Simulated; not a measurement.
## Is this CuNi structure a true minimum?

The cell was found from a structure generator's guess, not taken from experiment.

Computed with DFT PBE, scalar-relativistic, plane waves, PAW. Plane waves to 420 eV, a k mesh through Γ of 22×22×16 on the computed 2-atom cell and Gaussian smearing (0.10 eV); collinear spin from starting moments 0.0 0.3 μB.

The cell below (2 atoms, space group P4/mmm (No. 123)) is relaxed within its symmetry.

```
Cu Ni
1.0
     2.50650    0.00000    0.00000
     0.00000    2.50650    0.00000
     0.00000    0.00000    3.60927
Cu Ni
1 1
Direct
  0.50000 0.50000 0.50000
  0.00000 0.00000 0.00000
```

For the test a repeat of it with 8 atoms (edges 3.61, 5.01, 5.01 Å) was strained at random (σ = 1.5 % a component), the atoms were moved at random (σ = 0.15 Å), and all was relaxed again on a coarse 6×4×4 mesh (in the run’s order of axes) with 0.20 eV smearing, with no symmetry imposed.

Q: Is the structure stable against such a distortion?

A: It returns, within 1 meV/atom of the unmoved cell on that mesh and with the same symmetry when read at 0.1 Å. So it is stable against the distortions that fit this cell and that this random move excites. Modes that don't fit the cell aren't tested.

Wall times, where recorded: PBE single point (8 atoms), 14 s; PBE cell relaxation (2 runs, 2 to 8 atoms), 5 to 8.7 min each. They ran on one thread of Intel Xeon at 2.7 GHz. This isn't a like-for-like benchmark. The hosts were shared, so the times are rough. The program was a development build.
